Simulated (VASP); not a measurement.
# Sr (P4/mmm) in VASP: electric field gradients with PBE

Aim: the electric field gradients of Sr with PBE.

Program: VASP 6.6.1. These are calculated values, not measurements. Logs are shortened: lines on timing, memory, paths and dates and some standing lists are left out, and cuts for length are marked.

### 1 The cell of the first run

The structure is tetragonal, space group P4/mmm (No. 123). The conventional cell has a = 3.909 Å, b = 3.909 Å, c = 3.734 Å, α = 90.00°, β = 90.00°, γ = 90.00°. Around Sr (site symmetry 4/mmm) lie 6 Sr at 3.73 to 3.91 Å.

This isn't the form of Sr at room conditions, which is fcc.

### 2 Electric field gradients, PBE (z stretched by -3 % at fixed volume, PAW files)

Contents of INCAR:

```
PREC = Accurate
ENCUT = 520
EDIFF = 1E-8
ISMEAR = -1
SIGMA = 0.05
LREAL = F
LASPH = T
NELM = 100
ALGO = Fast
ISIF = 2
LWAVE = F
LCHARG = F
GGA = PE
LEFG = T
NBANDS = 11
```

Contents of KPOINTS:

```
Automatic mesh
0
Gamma
  13 13 13
```

Contents of POSCAR:

```
Sr
1.0
    3.9086584584      0.0000000000      0.0000000000
    0.0000000000      3.9086584584      0.0000000000
    0.0000000000      0.0000000000      3.7340946713
Sr
1
Direct
    0.0000000000      0.0000000000      0.0000000000
```

Potentials or basis: VASP PAW PBE potentials, release 64 (Sr_sv).

Command:

```
cat potpaw_PBE.64/Sr_sv/POTCAR > POTCAR
mpirun -np 1 vasp_std > vasp.out
```

OUTCAR:

```text
PREC = Accurate
   ENCUT = 520
   EDIFF = 1E-8
   ISMEAR = -1
   LREAL = F
   LASPH = T
   NELM = 100
   ISIF = 2
   GGA = PE

 ion  position               nearest neighbor table
   1  0.000  0.000  0.000-

  LATTYP: Found a simple tetragonal cell.
 ALAT       =     3.9086584584
 C/A-ratio  =     0.9553392068

  Lattice vectors:

 A1 = (   3.9086584584,   0.0000000000,   0.0000000000)
 A2 = (   0.0000000000,   3.9086584584,   0.0000000000)
 A3 = (   0.0000000000,   0.0000000000,   3.7340946713)

Analysis of symmetry for initial positions (statically):
=====================================================================
 Subroutine PRICEL returns:
 Original cell was already a primitive cell.

 Routine SETGRP: Setting up the symmetry group for a
 simple tetragonal supercell.

 Subroutine GETGRP returns: Found 16 space group operations
 (whereof 16 operations were pure point group operations)
 out of a pool of 16 trial point group operations.

The static configuration has the point symmetry D_4h.

Analysis of symmetry for dynamics (positions and initial velocities):
=====================================================================
 Subroutine PRICEL returns:
 Original cell was already a primitive cell.

 Routine SETGRP: Setting up the symmetry group for a
 simple tetragonal supercell.

 Subroutine GETGRP returns: Found 16 space group operations
 (whereof 16 operations were pure point group operations)
 out of a pool of 16 trial point group operations.

The dynamic configuration has the point symmetry D_4h.

 Subroutine INISYM returns: Found 16 space group operations
 (whereof 16 operations are pure point group operations),
 and found     1 'primitive' translations

----------------------------------------------------------------------------------------

                                     Primitive cell

  volume of cell :      57.0480

  direct lattice vectors                    reciprocal lattice vectors
     3.908658458  0.000000000  0.000000000     0.255842257  0.000000000  0.000000000
[... 127 lines left out ...]
  ext. energy  EPLUGINS =         0.00000000
  ---------------------------------------------------
  free energy    TOTEN  =        -1.24573946 eV

  energy without entropy =       -1.23519567  energy(sigma->0) =       -1.24046757

 E-fermi :   1.3012     XC(G=0):  -7.2230

 val. band max:        1.2999183845   @ k =   0.3846   0.3846   0.3077
 cond. band min:       1.3087922722   @ k =   0.4615   0.3077   0.3077
 fundamental gap:      0.0088738877
 Fermi energy:         1.3012434250

 k-point     1 :       0.0000    0.0000    0.0000
  band No.  band energies     occupation
      1     -35.5260      2.00000
      2     -17.3909      2.00000
      3     -17.3909      2.00000
      4     -17.3458      2.00000
      5      -2.0837      2.00000
      6       2.0257      0.00000
      7       2.0267      0.00000
      8       6.0867      0.00000
      9       6.3206      0.00000
     10       6.3206      0.00000
     11       8.3946      0.00000
[... 309 lines left out ...]
 k-point    24 :       0.3846    0.3077    0.0000
  band No.  band energies     occupation
      1     -35.5032      2.00000
      2     -17.5835      2.00000
      3     -17.5323      2.00000
      4     -17.3158      2.00000
      5       0.3913      2.00000
      6       1.6432      0.00214
      7       3.0431      0.00000
      8       3.5916      0.00000
      9       5.0762      0.00000
     10       5.4091      0.00000
     11       7.3193      0.00000

 [... further k-points ...]

------------------------ aborting loop because EDIFF is reached ----------------------------------------

  FORCE on cell =-STRESS in cart. coord.  units (eV):
  Direction    XX          YY          ZZ          XY          YZ          ZX
  --------------------------------------------------------------------------------------
  -------------------------------------------------------------------------------------
  Total       -0.1828698     -0.1828698      0.4139213      0.0000000      0.0000000      0.0000000
  in kB       -5.1358439     -5.1358439     11.6248562      0.0000000      0.0000000      0.0000000
  external PRESSURE =       0.4510561 kB  Pullay stress =       0.0000000 kB

 VOLUME and BASIS-vectors are now :
 -----------------------------------------------------------------------------
  energy-cutoff  :      520.00
  volume of cell :       57.05
      direct lattice vectors                 reciprocal lattice vectors
     3.908658458  0.000000000  0.000000000     0.255842257  0.000000000  0.000000000
     0.000000000  3.908658458  0.000000000     0.000000000  0.255842257  0.000000000
     0.000000000  0.000000000  3.734094671     0.000000000  0.000000000  0.267802530

 POSITION                                       TOTAL-FORCE (eV/Angst)
 -----------------------------------------------------------------------------------
      0.00000      0.00000      0.00000         0.000000      0.000000      0.000000
 -----------------------------------------------------------------------------------
    total drift:                               -0.000000      0.000000     -0.000000

  FREE ENERGIE OF THE ION-ELECTRON SYSTEM (eV)
  ---------------------------------------------------
  free  energy   TOTEN  =        -1.2457394608 eV

  energy  without entropy=       -1.2351956741  energy(sigma->0) =       -1.24046757

 Electric field gradients (V/A^2)
---------------------------------------------------------------------
 ion       V_xx      V_yy      V_zz      V_xy      V_xz      V_yz
---------------------------------------------------------------------
   1      -5.444    -5.444    10.887     0.000     0.000    -0.000
---------------------------------------------------------------------

 Electric field gradients after diagonalization (V/A^2)
 (convention: |V_zz| > |V_xx| > |V_yy|)
----------------------------------------------------------------------
 ion       V_xx      V_yy      V_zz     asymmetry (V_yy - V_xx)/ V_zz
----------------------------------------------------------------------
   1      -5.444    -5.444    10.887       0.000
----------------------------------------------------------------------

           NMR quadrupolar parameters

 Cq : quadrupolar parameter    Cq=e*Q*V_zz/h
 eta: asymmetry parameters     (V_yy - V_xx)/ V_zz
 Q  : nuclear electric quadrupole moment in mb (millibarn)
----------------------------------------------------------------------
 ion       Cq(MHz)       eta       Q (mb)
----------------------------------------------------------------------
   1       0.026       0.000       1.000
----------------------------------------------------------------------
```

OSZICAR:

```text
N       E                     dE             d eps       ncg     rms          rms(c)
DAV:   1     0.379558064463E+02    0.37956E+02   -0.47880E+03  4312   0.784E+02
DAV:   2     0.597850639307E+00   -0.37358E+02   -0.36671E+02  5045   0.152E+02
DAV:   3    -0.116089391978E+01   -0.17587E+01   -0.17455E+01  6471   0.248E+01
[... 15 lines left out ...]
RMM:  19    -0.124573940194E+01   -0.80937E-07   -0.37392E-07  4909   0.167E-03    0.574E-05
RMM:  20    -0.124573941851E+01   -0.16572E-07   -0.22759E-07  4389   0.123E-03    0.130E-04
RMM:  21    -0.124573943824E+01   -0.19724E-07   -0.15380E-07  3954   0.965E-04    0.175E-04
RMM:  22    -0.124573945407E+01   -0.15831E-07   -0.98892E-08  3782   0.780E-04    0.121E-04
RMM:  23    -0.124573946076E+01   -0.66946E-08   -0.64748E-08  3208   0.607E-04
   1 F= -.12457395E+01 E0= -.12404676E+01  d E =-.105438E-01
```

It took 4.1 min on 1 thread of AMD EPYC 7R13 (Zen 3), shared host; peak memory 0.21 GiB.

Results:

```yaml
Free_energy: -1.2457 eV
Pressure: 0.0 GPa
Band_gap_on_the_k_mesh: none (metal or under the smearing width)
```

Electric field gradients, principal values (V/Å²):
```csv
atom,Vxx,Vyy,Vzz
1 Sr,-5.444,-5.444,10.887
```
